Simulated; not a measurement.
Theory: DFT PBE, scalar-relativistic, plane waves, PAW. Cutoff 420 eV, Γ-centred meshes of about 0.25 Å⁻¹ or finer for metals and 0.3 Å⁻¹ for insulators (2π included), Gaussian smearing. No spin polarisation.

These are static total energies at zero pressure.

Compare these two cells of Cs3LuO3, each relaxed at this level.

A.

```
CELL_PARAMETERS angstrom
5.54491 0.00000 0.00000
0.00000 5.54491 0.00000
0.00000 0.00000 5.54491
ATOMIC_POSITIONS crystal
Cs 0.00000 0.50000 0.00000
Cs 0.00000 0.00000 0.50000
Cs 0.50000 0.00000 0.00000
Lu 0.50000 0.50000 0.50000
O 0.50000 0.00000 0.50000
O 0.50000 0.50000 0.00000
O 0.00000 0.50000 0.50000
```

B.

```
CELL_PARAMETERS angstrom
4.07956 0.00000 0.00000
0.00000 4.07956 0.00000
0.00000 0.00000 12.70682
ATOMIC_POSITIONS crystal
Cs 0.50000 0.50000 0.24870
Cs 0.50000 0.50000 0.75130
Cs 0.00000 0.00000 0.00000
Lu 0.00000 0.00000 0.50000
O 0.00000 0.00000 0.34084
O 0.00000 0.00000 0.65916
O 0.50000 0.50000 0.00000
```

Question: Which form is favoured at zero pressure, and by what margin per atom?

Answer: B is lower, by 61 meV/atom. A has space group Pm-3m (No. 221), 24.4 Å³/atom and a gap of 0.79 eV on its mesh; B has space group P4/mmm (No. 123), 30.2 Å³/atom and no gap. Counting O atoms around Cs and Lu (those within 1.25 times the shortest such distance or 1.15 times the sum of covalent radii; a slash parts the counts of unlike sites), A has Cs 4, Lu 6 and B has Cs 4/5, Lu 2. The lower one is the more open, so pressure narrows the difference. Both come from trial cells of a structure search, whose lowest cell (P1, 27.6 Å³/atom) lies 0.66 eV/atom below the lower of the two.

Kohn–Sham gaps at this level usually fall short of measured ones. A magnetic state wasn't ruled out in cells without spin, among them P4/mmm. Cells relaxed within their symmetry can be saddle points. Some candidate types were left out of the draw beforehand, so a known form may be missing.

Run times: 3 of the runs behind this (PBE cell relaxation; inputs of 7 atoms) needed 89 s to 6 min of wall time each, on 1 to 4 threads of Arm Neoverse V1. Launch command of the longest: `dft run input.yaml --threads 4 --pin off --max-ram 10240MiB --backend cpu --events-out ev --progress --plain --runs-dir out`. The hosts were shared, so the times are rough. The program was a development build.
